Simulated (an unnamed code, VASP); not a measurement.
# Ga26MoN27 (Mo_Ga) in two plane-wave programs

One calculation is typed for both programs; each brings its own data sets. How far apart do they land? The cell is taken from a series of runs on this material, whose earlier steps may have relaxed, scaled, displaced or heated it; both programs get it as it stands.

Program: the unnamed code. Level of theory: plane waves, with VASP 6.6.1 beside it; r2SCAN. Results are calculated unless marked as measured.

## 1. The starting structure

The cell holds 54 atoms: 26 Ga, 27 N and 1 Mo. Cell: a = 9.542 Å, b = 9.542 Å, c = 9.542 Å, α = 60.0°, β = 60.0°, γ = 60.0°. It derives from GaN (GaN (F-43m)). Nearest the centre at fractional (0.333, 0.667, 0.667): Mo54 at 0.01 Å, N44 at 1.92 Å, N43 at 1.92 Å, N35 at 1.93 Å, N41 at 1.93 Å, Ga3 at 3.22 Å, Ga16 at 3.22 Å, Ga12 at 3.23 Å.

As a file:

```xyz
54
Lattice="0.0000 6.7473 6.7473 6.7473 0.0000 6.7473 6.7473 6.7473 0.0000" Properties=species:S:1:pos:R:3 pbc="T T T"
Ga    0.0093    6.7470    6.7391
Ga    2.2461    8.9839    6.7388
Ga    4.5273   11.2125    6.7630
Ga    2.2463    6.7470    8.9758
Ga    4.5003    9.0003    8.9835
Ga    6.7393   11.2409    8.9840
Ga    4.5325    6.7838   11.1996
Ga    6.7396    2.2530    4.4946
Ga    8.9554   11.2077   11.2002
Ga    0.0062    2.2400    2.2378
Ga    2.2833    4.4611    2.2781
Ga    4.5320    6.7104    2.2790
Ga    2.2838    2.2866    4.4525
Ga    4.5000    4.4940    4.4950
Ga    6.7071    6.7107    4.4536
Ga    4.5276    2.2820    6.7157
Ga    6.7121    4.4661    6.7156
Ga    6.7537    4.5071   11.2407
Ga    2.2461    6.7472    4.5023
Ga   11.2326    8.9869   11.2408
Ga    2.2462    4.5103    6.7392
Ga    4.4830    6.7471    6.7391
Ga    6.7115    9.0284    6.7631
Ga    4.4855    4.5072    8.9849
Ga    6.7076    6.7834    9.0249
Ga    8.9553    9.0336    9.0265
N     1.1215    1.1245    1.1166
N     3.3712    3.3753    1.1075
N     5.6169    5.6226    1.1078
N     3.3732    1.1261    3.3570
N     5.6199    3.3734    3.3656
N     7.8664    5.6206    3.3574
N     5.6172    1.1242    5.6234
N     7.8685    3.3752    5.6232
N    10.0900    5.6478    5.6010
N     1.1166    3.3737    3.3655
N     3.3727    5.6211    3.3742
N     5.6195    7.8771    3.3659
N     3.3710    3.3716    5.6237
N     5.6221    5.6229    5.6236
N     7.8955    7.8459    5.6010
N     5.6197    3.3739    7.8780
N     7.8953    5.6478    7.8772
N    10.0899    7.8459    7.8787
N     1.1213    5.6223    5.6144
N     3.3708    7.8719    5.6142
N     5.6195   10.1205    5.6007
N     3.3709    5.6225    7.8639
N     5.6223    7.8713    7.8549
N     7.8683   10.1186    7.8553
N     5.6196    5.6173   10.1128
N     7.8666    7.8733   10.1212
N    10.1222   10.1207   10.1131
Mo    8.9939    6.7482    6.7396
```

## 2. The unnamed code: single point, r2SCAN

The unnamed code runs on its PAW soft_1 files.

With cell and atoms fixed, the geometry can't cause a difference; cores, projectors, grids and the points listed under the comparison can.

input.yaml reads:

```yaml
crystal:
  checkpoint: "../qp2_M1.relax.run"
  host: checkpoint
basis:
  ecutwfc: 500
  xc_grid: 2
hamiltonian:
  xc: r2scan
  pseudopotentials: { kind: paw, paw: { folder: soft_1 } }
kpoints:
  mp_grid: { grid: [2, 2, 2], shift: [0.5, 0.5, 0.5] }
scf:
  occupations: { method: fermi_dirac, width: 0.01 }
  max_iter: 60
output:
  forces: true
  eigenvalues: true
  charged_corrections: { defect_position: [0.333333, 0.666667, 0.666667] }
checkpoint:
  read: "../qp2_M1.relax.run"
  write: "../qp2_M1.point_neutral.run"
  compress: false
  write_wavefunctions: false
  write_every: 100000
magnetization:
  spin_polarized: true
  initial_magnetization: 1
  spin_locking: { lock_magnetization: hard }
```

Command:

```
> dft run input.yaml --threads 8 --pin off --max-ram 15073MiB --backend cpu --events-out ev --progress --plain --runs-dir out
```

Numbers of over 12 decimals in the logs are rounded to 6 here.

The log of the run:

```text
Warning: This run holds its total moment fixed (magnetization.spin_locking.lock_magnetization: hard) and mixes its density by anderson or broyden (scf.mixing.algorithm, typed or taken by auto). Slabs with a fixed moment have converged under broyden above another state at the same moment, at the default mixing steps and at smaller ones, and under scf.lower_state_search: standard, light or off a state that such a mixer [...]
checkpoint.read: neither the saved density nor the saved orbitals are used: the state is of another total charge, and does not settle where this run's electrons and spins go. The run starts from its atoms. Which states do: the manual's quickstart, A charge series.
crystal.checkpoint: the structure is that of <dir>, a `relax` run, at its step 12: its result, under r2scan at a charge of 2 e; 54 atoms read, 1 with a starting moment; this deck's charge is 0 e; no density is read with it (checkpoint.read); crystal.structure_sha256 for this input is
Engine: dft, aarch64-unknown-linux-gnu
Pseudopotentials: kind: paw
Pseudopotential: Ga, paw, valence charge 13, recommended cutoff 500 eV (meta_gga), soft_1/Ga.paw
Pseudopotential: N, paw, valence charge 5, recommended cutoff 500 eV (meta_gga), soft_1/N.paw
Pseudopotential: Mo, paw, valence charge 14, recommended cutoff 500 eV (meta_gga), soft_1/Mo.paw
Functional definition: r2SCAN
  parameter k0 = 0.174
  parameter k1 = 0.065
  parameter a1 = 4.9479
  exchange = r2scan_x(k0 = k0, k1 = k1, a1 = a1)
  correlation = r2scan_c
Crystal: 54 atoms, lattice volume = 614.353 Å³
Basis set: ecut = 500 eV, 15593 PW (Γ), exchange–correlation on 144×144×144 points (8 copies of the dense FFT grid, shifted against one another)
Bands: 298, of which v1, the nominal top of the filled ones, is band 244 counted from 1 (243 counted from 0)
Symmetry: 1 space group operations
Space group: P1 (ITA 1), of the structure as read, at distance tolerance 8.5e-5 Å
Magnetic group: BNS 1.1 (UNI 1), of the structure as read, at distance tolerance 8.5e-5 Å
k-points: 4 of 8 (time reversal used)
Non-local potential: Ga, projectors of the file, l = 0: 2, l = 1: 2, l = 2: 3, l = 3: 1
Non-local potential: N, projectors of the file, l = 0: 2, l = 1: 2, l = 2: 1
Non-local potential: Mo, projectors of the file, l = 0: 3, l = 1: 2, l = 2: 2, l = 3: 1
PAW form: soft (Blöchl's): semilocal exchange-correlation on the pseudo side does not see the compensation charge
PAW frozen core: Ga, regenerated for the run's functional (the file was generated under x = pbe(κ = 0.804, μ = 0.219515), c = pbe(β = 0.066725))
PAW frozen core: N, regenerated for the run's functional (the file was generated under x = pbe(κ = 0.804, μ = 0.219515), c = pbe(β = 0.066725))
PAW frozen core: Mo, regenerated for the run's functional (the file was generated under x = pbe(κ = 0.804, μ = 0.219515), c = pbe(β = 0.066725))
PAW one-centre angular grid: Ga, 590 points (default); XC on 160 Gauss nodes
PAW one-centre angular grid: N, 302 points (default); XC on 160 Gauss nodes
PAW one-centre angular grid: Mo, 590 points (default); XC on 160 Gauss nodes
Initial density: superposition of atomic densities (chi_scale 0.1, normalization cell, long waves kept (reshape's long-wave potential 0.34 eV rms))
Starting moments: Σ|m| = 1 μB on 1 of 54 sites
Initial wavefunctions: pseudopotential atomic-orbital guess
Functional: x = r2scan, c = r2scan; τ floored in thin density (d = 2e-4 eV/Å³)
SCF iter   1: F=—  HF=-113952.358374 eV  |F-HF|=—  |Δ(HF+E_count)|=         —  Δρ=6.31e-2 (↑6.31e-2 ↓6.17e-2)  dr2=1.05e2  dr2_τ=2.28e0  dr2_m=5.69e-2  M=1.000 μB ∫|m|=1.182 μB  β_m=1.00  ethr=3.10e-3  ⟨swp⟩=5.8  Hψ=7445  notcnv=0  defer=27
preconditioner: auto → Kerker (q_TF=auto, 2.625 Å⁻¹)  [metal: Δε(μ)=0.016 eV  Ē_g=17.674 eV  σ=0.010 eV  W_gap=0.39  n_scr=168 (ndim 8)  ℏωp=32.9 eV  f_vac=0.000  D(μ)=11.84/eV (n_scr^D=64)]
spin=Collinear: Kerker preconditioning applied to the charge; magnetization (m = ρ↑ − ρ↓) channel mixes plain (no charge-response kernel on spin).
SCF iter   2: F=—  HF=-113940.943171 eV  |F-HF|=—  |Δ(HF+E_count)|=    1.14e1  Δρ=4.20e-2 (↑4.13e-2 ↓4.20e-2)  dr2=4.96e1  dr2_τ=1.14e-1  dr2_m=1.34e-2  M=1.000 μB ∫|m|=1.168 μB  β_m=1.00  ethr=3.10e-3  ⟨swp⟩=2.6  Hψ=4753  notcnv=0  defer=376  κ⁻¹=1.0e0(r=1)
[...]
k-point 1 ↑: bands = [... 240 lower, 9.2015, 9.3167, 11.7555, 11.8456, 13.2483, 13.5916, 13.8147, 14.0227, ... 50 higher]
  k-point 2 ↑: bands = [... 240 lower, 9.2014, 9.3173, 11.6913, 11.9278, 13.2846, 13.6192, 13.7876, 13.9918, ... 50 higher]
  k-point 3 ↓: bands = [... 240 lower, 9.1866, 9.3090, 13.3030, 13.4602, 13.6992, 13.7520, 13.9251, 14.1442, ... 50 higher]
```

Elapsed: 7 min, on 8 threads of Arm Neoverse V2, shared host; peak memory 8.7 GiB.

## 3. VASP: single point, r2SCAN

The same cell, functional, mesh and smearing now go to VASP, with its own data sets.

Lines of VASP's logs that name or quote its potential files are left out.

INCAR reads:

```
SYSTEM = Ga26MoN27
PREC = Accurate
ENCUT = 580
EDIFF = 1E-06
NELM = 200
ISMEAR = -1
SIGMA = 0.01
LREAL = Auto
ALGO = Normal
METAGGA = R2SCAN
LASPH = .TRUE.
NBANDS = 288
ISPIN = 2
MAGMOM = -0 -0 0 -0 -0 -0 0 -0 0 -0 0 0 0 -0 0 0 0 -0 -0 -0 -0 -0 0 -0 0 0 -0.01 -0.01 -0.01 -0.01 -0.02 -0.01 -0.01 -0.01 0.01 -0.02 -0.01 -0.01 -0.01 -0.01 0.01 -0.01 0.01 0.01 -0.01 -0.01 -0.01 -0.01 -0.01 -0.01 -0.02 -0.01 -0.01 0.81
LMAXMIX = 4
LORBIT = 11
LWAVE = .FALSE.
LCHARG = .FALSE.
ISIF = 2
ISYM = 0
NUPDOWN = 1
GGA_COMPAT = .FALSE.
LMIXTAU = .TRUE.
KPAR = 4
```

POSCAR reads:

```
Ga26MoN27
1.0
    0.0000000000      6.7472908298      6.7472908298
    6.7472908298      0.0000000000      6.7472908298
    6.7472908298      6.7472908298      0.0000000000
Ga N Mo
26 27 1
Direct
    0.9986825408      0.0000986943      0.0012772736
    0.9986631199      0.0000773583      0.3328182076
    0.9965660011      0.0057637657      0.6652128821
    0.9986642039      0.3316217331      0.0012929205
    0.9991770191      0.3322472581      0.3347342152
    0.9993301633      0.3321645440      0.6666578243
    0.9967588779      0.6631011528      0.0086461842
    0.0005986025      0.6655417659      0.3333192051
    0.9968847645      0.6630691605      0.6641854636
    0.3313588782      0.0003031310      0.0006191894
    0.3301963636      0.0074413455      0.3309665640
    0.3303080089      0.0074506855      0.6642297217
    0.3301582573      0.3297347956      0.0087374716
    0.3326599319      0.3335356490      0.3333914812
    0.3302887442      0.3297674378      0.6642821245
    0.3312482403      0.6640665087      0.0069579774
    0.3312112495      0.6640845570      0.3306970453
    0.6664977719      0.9994546082      0.0014930394
    0.6671917660      0.0000892684      0.3327985506
    0.6665700425      0.9994006327      0.6653578543
    0.6671835137      0.3316179379      0.0012815194
    0.6671677876      0.3316183430      0.3327989309
    0.6728646305      0.3294764758      0.6652196739
    0.6674258962      0.6642101963      0.0005691611
    0.6743951136      0.6631675976      0.3309546090
    0.6746980453      0.6630962965      0.6641496595
    0.0829640769      0.0825187106      0.0836977881
    0.0823680422      0.0817675027      0.4178707256
    0.0825115405      0.0816731049      0.7508009321
    0.0822437688      0.4152838313      0.0846459100
    0.0829377816      0.4158749501      0.4170297696
    0.0823706118      0.4152162901      0.7506504121
    0.0837681107      0.7496599419      0.0828480990
    0.0837350530      0.7496725219      0.4164923876
    0.0858684633      0.7442413406      0.7511777486
    0.4166569086      0.0821386557      0.0833529504
    0.4166553606      0.0834221510      0.4164318373
    0.4167246665      0.0821267543      0.7507225302
    0.4167854804      0.4166930834      0.0829183861
    0.4167939141      0.4166700033      0.4165623487
    0.4113749269      0.4187314004      0.7514488810
    0.4173712405      0.7502093762      0.0826681499
    0.4171792985      0.7502766906      0.4198696044
    0.4175495993      0.7501298982      0.7452764636
    0.7495877947      0.0825042859      0.0836841731
    0.7495810343      0.0824795955      0.4170920998
    0.7485734533      0.0814952295      0.7513582883
    0.7495979295      0.4158987394      0.0836935111
    0.7487401842      0.4154170614      0.4178511898
    0.7488644988      0.4153496128      0.7507922205
    0.7492212310      0.7495690589      0.0833024209
    0.7505140729      0.7495246318      0.4163641106
    0.7493059964      0.7495320156      0.7506571068
    0.3330094118      0.6658436709      0.6671258363
```

KPOINTS reads:

```
Points of the shifted mesh
8
Reciprocal
 0.2500000000  0.2500000000  0.2500000000 1
 0.2500000000  0.2500000000  0.7500000000 1
 0.2500000000  0.7500000000  0.2500000000 1
 0.2500000000  0.7500000000  0.7500000000 1
 0.7500000000  0.2500000000  0.2500000000 1
 0.7500000000  0.2500000000  0.7500000000 1
 0.7500000000  0.7500000000  0.2500000000 1
 0.7500000000  0.7500000000  0.7500000000 1
```

Potentials, in the order of the species: Ga_d, N and Mo_sv (PBE family, release 64).

Command:

```
> mpirun -np 8 vasp_std
```

The log of the run:

```text
[banner, memory and clock lines left out]
running    8 mpi-ranks, on    1 nodes
[...]
|                                                                             |
|           W    W    AA    RRRRR   N    N  II  N    N   GGGG   !!!           |
|           W    W   A  A   R    R  NN   N  II  NN   N  G    G  !!!           |
|           W    W  A    A  R    R  N N  N  II  N N  N  G       !!!           |
|           W WW W  AAAAAA  RRRRR   N  N N  II  N  N N  G  GGG   !            |
|           WW  WW  A    A  R   R   N   NN  II  N   NN  G    G                |
|           W    W  A    A  R    R  N    N  II  N    N   GGGG   !!!           |
|                                                                             |
|     For optimal performance we recommend to set                             |
|       NCORE = 2 up to number-of-cores-per-socket                            |
|     NCORE specifies how many cores store one orbital (NPAR=cpu/NCORE).      |
|     This setting can greatly improve the performance of VASP for DFT.       |
[...]
|                                                                             |
|     You enforced a specific xc type in the INCAR file but a different       |
|     [... a line on the potential file left out ...]
|     I HOPE YOU KNOW WHAT YOU ARE DOING!                                     |
|                                                                             |

 LDA part: xc-table for (None), standard interpolation
 POSCAR, INCAR and KPOINTS ok, starting setup
[...]
entering main loop
       N       E                     dE             d eps       ncg     rms          rms(c)
DAV:   1     0.985746098365E+04    0.98575E+04   -0.18612E+05  9432   0.344E+03
DAV:   2     0.196989874658E+04   -0.78876E+04   -0.74797E+04  9216   0.101E+03
DAV:   3    -0.355614135187E+03   -0.23255E+04   -0.21872E+04 10904   0.356E+02
DAV:   4    -0.695726039653E+03   -0.34011E+03   -0.32806E+03 10000   0.135E+02
[...]
DAV:  21    -0.601477209410E+03   -0.53804E-05   -0.26998E-05 10176   0.216E-02    0.332E-03
DAV:  22    -0.601477208278E+03    0.11321E-05   -0.95818E-07  5960   0.134E-02    0.219E-03
DAV:  23    -0.601477207655E+03    0.62271E-06   -0.35107E-07  5760   0.168E-02
   1 F= -.60147721E+03 E0= -.60147714E+03  d E =-.137274E-03  mag=     1.0000
```

OUTCAR, selected parts (step 3):

```text
  FREE ENERGIE OF THE ION-ELECTRON SYSTEM (eV)
  ---------------------------------------------------
  free  energy   TOTEN  =      -601.4772076553 eV

  energy  without entropy=     -601.4770703809  energy(sigma->0) =     -601.47713902

 magnetization (x)
# of ion       s       p       d       tot
------------------------------------------
    1       -0.000  -0.000   0.000  -0.000
    2       -0.000  -0.000   0.000  -0.000
    3        0.009   0.010   0.001   0.020
    4       -0.000  -0.000   0.000  -0.000
    5       -0.000   0.000   0.000   0.000
    6        0.000   0.000   0.000   0.001
    7        0.001   0.003   0.000   0.004
    8        0.000   0.000   0.000   0.000
    9        0.001   0.003   0.000   0.004
   10       -0.000  -0.000   0.000  -0.000
   11        0.001   0.002   0.000   0.003
   12        0.002   0.003   0.000   0.005
   13        0.001   0.003   0.000   0.004
[...]
--------------------------------------------------
tot          0.055   0.085   0.764   0.904

[... 1 further part left out ...]
```

The cell holds one magnetic atom, so no antiferromagnetic order fits into it.

## 4. Differences

Known differences besides the potentials themselves: VASP starts from the moments at which the unnamed code ended; VASP keeps PBE cores, the unnamed code makes them for the functional; the cutoff is 500 eV in the unnamed code and 580 eV in VASP (PREC = Accurate, projectors in real space); site moments are counted in spheres of each program's own size. Total energies have different zeros and are not compared.

Compared:

```tsv
quantity	unnamed code	VASP	difference
total moment, fixed by the input (μB)	1.00	1.00	0.00
moment on Mo54 (μB)	0.81	0.77	+0.04
```

Forces on 7 of the 54 atoms, those with the largest forces and the largest differences (eV/Å; atoms numbered as in POSCAR):

```tsv
atom	unnamed code x, y, z	VASP x, y, z
Ga3	-0.450, 0.438, -0.621	-0.583, 0.576, -0.721
Ga16	-0.452, -0.464, 0.580	-0.566, -0.573, 0.724
Ga17	0.439, 0.428, 0.629	0.572, 0.573, 0.727
N35	1.264, -1.229, -0.845	1.316, -1.401, -0.961
N41	-1.246, 1.250, -0.846	-1.417, 1.307, -0.960
N43	-1.240, -1.230, 0.841	-1.348, -1.344, 0.893
N44	1.278, 1.258, 0.854	1.368, 1.348, 0.959
```

The forces differ by 68 meV/Å r.m.s., which is 15.3 % of the r.m.s. force of 0.446 eV/Å (both taken over all components).

## 5. What came out

| Property | Result |
| --- | --- |
| r.m.s. force difference (single point, r2SCAN) | 15 % of the r.m.s. force |

In words: The r.m.s. force difference is 15 % of the r.m.s. force (single point, r2SCAN), beyond the 3 % picked in this series as the mark of a large difference. What causes the difference of the single point, r2SCAN pair stays open here. Such differences can come from data sets, numerical settings and the points named under the comparisons, not from the functional's error against experiment.

[Lines on the potential files, build, host, timing and source positions are cut from VASP's logs without a mark.]

[Logs are printed without paths, hosts, clocks, repeated set-up lines and the standing remarks that a program may print on its own settings, such as how far it seeks lower states.]

[Hosts, paths, dates, database ids (printed as entryN), source tags and the programs' standing remarks are cut or masked in the printed files.]

[VASP runs that did not converge can be left out without a line of their own.]
